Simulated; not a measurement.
# InAgBr: input and output

The input, for the program (plane waves, PAW):

```yaml
crystal:
  lattice:
    - [7.054759, 0.0, 0.0]
    - [0.0, 7.272641, 0.0]
    - [3.343505, 0.0, 7.095955]
  atoms:
    - { symbol: Ag, position: [0.7758, 0.1308, 0.4414] }
    - { symbol: Ag, position: [0.7242, 0.6308, 0.0586] }
    - { symbol: Ag, position: [0.2242, 0.8692, 0.5586] }
    - { symbol: Ag, position: [0.2758, 0.3692, 0.9414] }
    - { symbol: In, position: [0.8575, 0.3006, 0.1181] }
    - { symbol: In, position: [0.6425, 0.8006, 0.3819] }
    - { symbol: In, position: [0.1425, 0.6994, 0.8819] }
    - { symbol: In, position: [0.3575, 0.1994, 0.6181] }
    - { symbol: Br, position: [0.767, 0.1026, 0.9163] }
    - { symbol: Br, position: [0.733, 0.6026, 0.5837] }
    - { symbol: Br, position: [0.233, 0.8974, 0.0837] }
    - { symbol: Br, position: [0.267, 0.3974, 0.4163] }
  symmetry: { tolerance: 0.0003 }
kpoints:
  mp_grid: { grid: [5, 5, 5], shift: [0, 0, 0] }
  band_path:
    path:
      - [0.0, 0.0, 0.0]
      - [0.0, 0.5, 0.0]
      - [0.0, 0.5, 0.5]
      - [0.0, 0.0, 0.5]
      - [0.0, 0.0, 0.0]
      - [-0.5, 0.0, 0.0]
      - [-0.5, 0.5, 0.0]
      - [0.0, 0.5, 0.0]
      - [-0.5, 0.5, -0.5]
      - [-0.5, 0.0, -0.5]
      - [0.0, 0.0, 0.0]
    npoints: 6
magnetization:
  spin_polarized: false
scf:
  occupations: { method: cold, width: 0.2078 }
  lower_state_search: "off"
  max_iter: 200
hamiltonian:
  pseudopotentials: { kind: paw }
  xc: pbe
basis:
  ecutwfc: 420
  fft_grid_basis: typed
output:
  forces: true
  stress: true
  eigenvalues: true
  bader: true
  populations: true
  elf: true
  write_potential: true
  volumetric_format: npy
  dos:
    e_range: [-12, 8]
    de: 0.05
    projected: { site_lists: { Ag: [Ag], Br: [Br], In: [In] } }
checkpoint:
  read: saved_state
```

The saved state is an earlier solution for the same cell, perhaps on another mesh. 

Output (shortened):

```
Pseudopotentials: kind: paw
Pseudopotential: Ag, paw, valence charge 19, recommended cutoff 420 eV (normal), Ag.paw
Pseudopotential: In, paw, valence charge 13, recommended cutoff 420 eV (normal), In.paw
Pseudopotential: Br, paw, valence charge 7, recommended cutoff 420 eV (normal), Br.paw
Functional definition: PBE
  exchange = pbe_x(kappa = kappa, mu = beta*pi^2/3)
  correlation = pbe_c(beta = beta)
Crystal: 12 atoms, lattice volume = 364.070 Å³
Basis set: ecut = 420 eV, 7093 PW (Γ), exchange–correlation on 96×100×108 points (8 copies of the dense FFT grid, shifted against one another)
Bands: 94, of which v1, the nominal top of the filled ones, is band 78 counted from 1 (77 counted from 0)
Symmetry: 4 space group operations
Space group: P21/c (ITA 14), of the structure as read, at distance tolerance 2.1e-3 Å
k-points: 39 of 125
Initial density: read from a saved state, or passed on in memory by an earlier SCF of this step, an earlier step, the calling program or the single point that the run made first
Functional: x = pbe(κ = 0.804, μ = 0.2195), c = pbe(β = 0.0667)
Free energy (F): -63886.5756 eV
Harris-Foulkes:  -63886.5756 eV  (|F-HF|=1.29e-8)
Internal energy: -63886.5846 eV  (E = F + TS)
E sigma→0 (E₀):  -63886.5786 eV
Entropy (-TS):   0.0089 eV (0.744 meV/atom)
Fermi energy:    6.7606 eV
Step filling:    the computed levels leave a gap of 0.0634 eV = 0.3 smearing widths at the electron count; against every level under it full and every level over it empty, smearing changes F+E_penalty+E_count by +3.371 meV and its σ→0 estimate by +0.395 meV
--- Per-component energies (eV) ---
  E_band       = -2023.9610
  E_kinetic    = 3620.3320
  E_local      = -22210.5733  (includes V_loc(G=0)·N_el)
  E_nonlocal   = 2071.8765
  E_hartree    = 9573.5650
  E_xc         = -2658.3681
  E_vxc        = -1749.2239  (∫ρ·V_xc dr)
  E_paw        = -41212.1993  (= ΣΔE_a)
  E_vpaw       = -2903.5045  (= ΣTr[D̂ρ^β])
  E_aug_tail   = 0.0013  (compensation charges beyond the density's cutoff)
  E_ewald      = -13071.2185
  E_smearing   = 0.0089  (= −TS)
--- Forces (eV/Å), atoms counted from 1 ---
  atom   1  Ag     0.7787     0.2664     0.3844
  atom   2  Ag    -0.7787     0.2664    -0.3844
  atom   3  Ag    -0.7787    -0.2664    -0.3844
  atom   4  Ag     0.7787    -0.2664     0.3844
  atom   5  In     0.9358     1.0186     1.0536
  atom   6  In    -0.9358     1.0186    -1.0536
  atom   7  In    -0.9358    -1.0186    -1.0536
  atom   8  In     0.9358    -1.0186     1.0536
  atom   9  Br    -1.2534    -1.1816    -1.5067
  atom  10  Br     1.2534    -1.1816     1.5067
  atom  11  Br     1.2534     1.1816     1.5067
  atom  12  Br    -1.2534     1.1816    -1.5067
--- Stress (GPa, compression-positive) ---
        5.1209       0.0000       2.6576
        0.0000       5.7475       0.0000
        2.6576       0.0000       5.4676
  P = ⅓ Tr σ = 5.4453 GPa (54.453 kbar)
--- Löwdin populations: 12 sites ---
  site symbol       q [e]
     0     Ag     18.5466
     1     Ag     18.5466
     2     Ag     18.5466
     3     Ag     18.5466
     4     In     13.1416
     5     In     13.1416
     6     In     13.1416
     7     In     13.1416
     8     Br      7.1909
     9     Br      7.1909
    10     Br      7.1909
    11     Br      7.1909
  spilling = 0.0031 (of n_electrons = 156.0000)
--- Bader charges: 12 sites ---
  site symbol  charge [e]  shift [e]
     0     Ag     -0.1410     0.0004
     1     Ag     -0.1410     0.0004
     2     Ag     -0.1410     0.0004
     3     Ag     -0.1410     0.0004
     4     In      0.6916     0.0009
     5     In      0.6916     0.0009
     6     In      0.6916     0.0009
     7     In      0.6916     0.0009
     8     Br     -0.5506     0.0005
     9     Br     -0.5506     0.0005
    10     Br     -0.5506     0.0005
    11     Br     -0.5506     0.0005
```

Origin: a known structure type with other elements, at an estimated volume, so it need not be a known compound. Caveats: atoms or cell far from equilibrium; wide smearing.

Time and hardware: the run behind this (12 atoms in its input) took 4.3 min (wall time) on one thread (processor not recorded). The program was a development build.
